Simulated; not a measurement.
Set up this calculation, as the native input.

* Task: single point
* Functional: PBE
* Potentials or basis: built-in PAW
* Cutoff: 420 eV (not typed: the program's choice for these potentials)
* k mesh: 8 × 8 × 8
* Occupations: fermi-dirac, width 0.05 eV
* Spin: no spin polarisation

Crystal: TiSe.

```
Ti Se
1.0
     3.40340    0.00000    0.00000
     0.00000    3.40340    0.00000
     0.00000    0.00000    3.40340
Ti Se
1 1
Direct
  0.00967 0.00206 0.99725
  0.48782 0.50170 0.50027
```

The cell comes from a database or a generator and needn't be the stable form of this composition.

The cell isn't the ideal one: atoms moved at random, drawn with an rms of 0.05 Å.

These files were run (other wordings do the same):

input.yaml

```yaml
crystal:
  lattice:
    - [3.40340081, 0.0, 0.0]
    - [0.0, 3.40340081, 0.0]
    - [0.0, 0.0, 3.40340081]
  atoms:
    - { symbol: Ti, position: [0.009671, 0.00206, -0.00275] }
    - { symbol: Se, position: [0.487821, 0.501702, 0.500273] }
hamiltonian:
  xc: pbe
  pseudopotentials: { kind: paw }
kpoints:
  mp_grid: { grid: [8, 8, 8] }
scf:
  occupations: { method: fermi_dirac, width: 0.05 }
output:
  forces: true
  stress: true
  eigenvalues: true
  write_density: true
  write_potential: true
  elf: true
  volumetric_format: npy
```

Potentials or basis: built-in PAW.

Command:

```console
$ dft run input.yaml --threads 2 --pin off --max-ram 5632MiB --backend cpu --events-out ev --progress --plain --runs-dir out
```

It gave:

| Quantity | Value |
| --- | --- |
| Pressure | -14.1 GPa |
| Largest force | 0.024 eV/Å |
| Band gap on the k mesh | none (metal or under the smearing width) |

Wall time 19 s on 2 threads of Intel(R) Xeon(R) Processor @ 2.50GHz (Skylake/Cascade Lake), on a shared host, peak memory 0.52 GiB.
